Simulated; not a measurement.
NiGe under compression: one row to predict

It was reached by relaxing an invented guess, and it needn't be the stable form of this composition.

Level of theory: DFT PBE, scalar-relativistic, plane waves, PAW. Settings of the last relaxation (4-atom cell): 420 eV, 12×12×8 k points, Gaussian smearing of 0.10 eV, no spin polarisation.

```
Ni Ge
1.0
     3.65150    0.00000    0.00000
    -1.82575    3.16229    0.00000
     0.00000    0.00000    4.92834
Ni Ge
2 2
Direct
  0.00000 0.00000 0.00000
  0.00000 0.00000 0.50000
  0.33333 0.66667 0.25000
  0.66667 0.33333 0.75000
```

The cell was set to several volumes, with shape and atoms relaxed at each where symmetry leaves them free. Pressure is positive in compression, and energies count from the lowest row. No row has a gap on its mesh.

```
row  V (Å³/atom)  P (GPa)  ΔE (meV/atom)
  1       12.520    23.88          112.5
  2       12.947    16.27           59.3
  3       13.373        ?              ?
  4       13.800     4.51            5.8
  5       14.227     0.01            0.0
  6       14.654    -3.79            5.2
  7       15.081    -6.96           19.7
  8       15.650   -10.39           50.8
```

Task: Find B = −V·ΔP/ΔV from rows 4 and 6 and from rows 1 and 2, and from the two its slope B′ and its value B0 at zero pressure.

Result: Rows 4 and 6 give −(13.800 + 14.654)/2 × (-3.79 − (4.51))/(14.654 − 13.800) = 138.3 GPa at a mean pressure of 0.36 GPa. Rows 1 and 2 give −(12.520 + 12.947)/2 × (16.27 − (23.88))/(12.947 − 12.520) = 226.9 GPa at a mean pressure of 20.07 GPa. So B′ = (226.9 − 138.3)/(20.07 − (0.36)) = 4.50 and B0 = 138.3 − 4.50 × (0.36) = 136.7 GPa. A third-order Birch–Murnaghan fit to all the energies gives B0 = 137.5 GPa and B′ = 4.8.

Task: Estimate the pressure and energy of row 3.

Result: From row 5, V0 = 14.227 × (1 + (0.01)/136.7) = 14.228 Å³/atom. Murnaghan's form P = (B0/B′)·[(V0/V)^B′ − 1] gives (136.7/4.50) × [(14.228/13.373)^4.50 − 1] = 9.77 GPa; the computed pressure is 9.88 GPa, so the estimate is off by -0.11 GPa. The work of compression from row 4, with the mean of the two pressures, gives ΔE = 5.8 + (9.77 + 4.51)/2 × (13.800 − 13.373)/160.2 × 1000 = 24.8 meV/atom (1 eV/Å³ = 160.2 GPa); the computed value is 24.8 meV/atom.

Trial moments died out on the coarse mesh, so the last step has no spin; another magnetic start might hold. All volumes keep the k mesh of the relaxed cell. A later test with randomly moved atoms came back to the same energy, though modes that don't fit the test's cell weren't probed.

Wall time of the runs with 4 atoms in the input, where recorded: PBE fixed-volume relaxation (7 runs), 35 to 53 s each; PBE cell relaxation (2 runs), 29 to 53 s each. They ran on one thread of Arm Neoverse V1. Launch command: `dft run input.yaml --threads 1 --pin off --max-ram 2560MiB --backend cpu --events-out ev --progress --plain --runs-dir out`. Each time covers all that its run computed. The hosts were shared, and the program was a development build.
